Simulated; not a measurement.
Write the native input for the program that does the following.

```yaml
Task: single point
Functional: PBE
Potentials_or_basis: all-electron LAPW, scalar-relativistic
Cutoff: 301 eV (chosen from the basis error)
Basis_error_allowed: 0.001 eV/atom
k_mesh: 11 × 11 × 7
Occupations: fermi-dirac, width 0.05 eV
Spin: no spin polarisation
```

NbW:

```
Nb W
1.0
     2.80065    0.00000    0.00000
    -1.40033    2.42543    0.00000
     0.00000    0.00000    3.99328
Nb W
1 1
Direct
  0.33333 0.66667 0.00000
  0.66667 0.33333 0.50000
```

The cell was built by a generator and needn't be a form met in nature.

The input as run:

input.yaml

```yaml
crystal:
  lattice:
    - [2.80065031, 0.0, 0.0]
    - [-1.40032515, 2.42543431, 0.0]
    - [0.0, 0.0, 3.9932808]
  atoms:
    - { symbol: Nb, position: [0.33333333, 0.66666667, 0.0] }
    - { symbol: W, position: [0.66666667, 0.33333333, 0.5] }
kpoints:
  mp_grid: { grid: [11, 11, 7] }
scf:
  occupations: { method: fermi_dirac, width: 0.05 }
hamiltonian:
  xc: pbe
  pseudopotentials: { kind: all_electron, lapw: { basis_error: 0.001 } }
output:
  forces: true
  stress: true
  eigenvalues: true
```

Potentials or basis: all-electron LAPW, scalar-relativistic.

Command:

```bash
$ dft run input.yaml --threads 1 --pin off --max-ram 3072MiB --backend cpu --events-out ev --progress --plain --runs-dir out
```

Results of the run:

```yaml
Pressure: 86.5 GPa
Band_gap_on_the_k_mesh: none (metal or under the smearing width)
```

Caveat: the pressure on the cell as given is tens of GPa.

It took 100 s on 1 thread of Intel(R) Xeon(R) Processor @ 2.50GHz (Skylake/Cascade Lake) (shared host), peak memory 0.42 GiB.
